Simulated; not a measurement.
Single sheet of Cr2NF2 (a trial structure of the M2XT2 fcc type):

```yaml
crystal:
  lattice:
    - [2.98767, 0.00000, 0.00000]
    - [-1.49383, 2.58740, 0.00000]
    - [0.00000, 0.00000, 34.00000]
  periodic: [true, true, false]
  atoms:
    - { symbol: Cr, position: [0.33333, 0.66667, 0.53318] }
    - { symbol: Cr, position: [0.66667, 0.33333, 0.46682] }
    - { symbol: N, position: [0.00000, 0.00000, 0.50000] }
    - { symbol: F, position: [0.66667, 0.33333, 0.56796] }
    - { symbol: F, position: [0.33333, 0.66667, 0.43204] }
```

Method: DFT PBE+D3(BJ), scalar-relativistic, plane waves, PAW. Plane waves to 420 eV, a k mesh through Γ of 12×12×1 on the computed 10-atom cell and Gaussian smearing (0.10 eV); collinear spin from starting moments 2.76 2.76 0 0 0 2.76 2.76 0 0 0 μB. No periodic images along c.

Two copies are stacked at this cell; shifts count in fractions of a and b, turns are about the origin, and heights relax. Binding counts from two free sheets, negative where bound; one atom of each layer keeps its place in the plane.

(1) Order the stackings from most to least strongly bound.
A. Upper layer shifted by (0.667, 0.333)
B. Upper layer turned by 180 degrees and shifted by (0.333, 0.667)
C. Upper layer shifted by (0.333, 0.667)
D. Upper layer shifted by (0, 0)
E. Upper layer turned by 180 degrees and shifted by (0.667, 0.333)
F. Upper layer turned by 180 degrees and shifted by (0, 0)
G. Upper layer turned by 180 degrees and shifted by (0.5, 0)
H. Upper layer shifted by (0.5, 0)

The state reached may not be the lowest one. The program reads another magnetic order as possibly lower. Moments started parallel, and an antiferromagnetic order may lie lower. Semilocal functionals without U can misjudge the magnetic state of such a slab.

Results:

(1) D (-17.4 meV/Å²), E (-17.1 meV/Å²), B (-17.1 meV/Å²), A (-16.6 meV/Å²), G (-16.1 meV/Å²), H (-14.2 meV/Å²), C (-12.7 meV/Å²), F (-12.6 meV/Å²).

Cost: 9 runs of about 98 core-minutes in all, on Intel Xeon Platinum 8559C (Emerald Rapids) (shared hosts).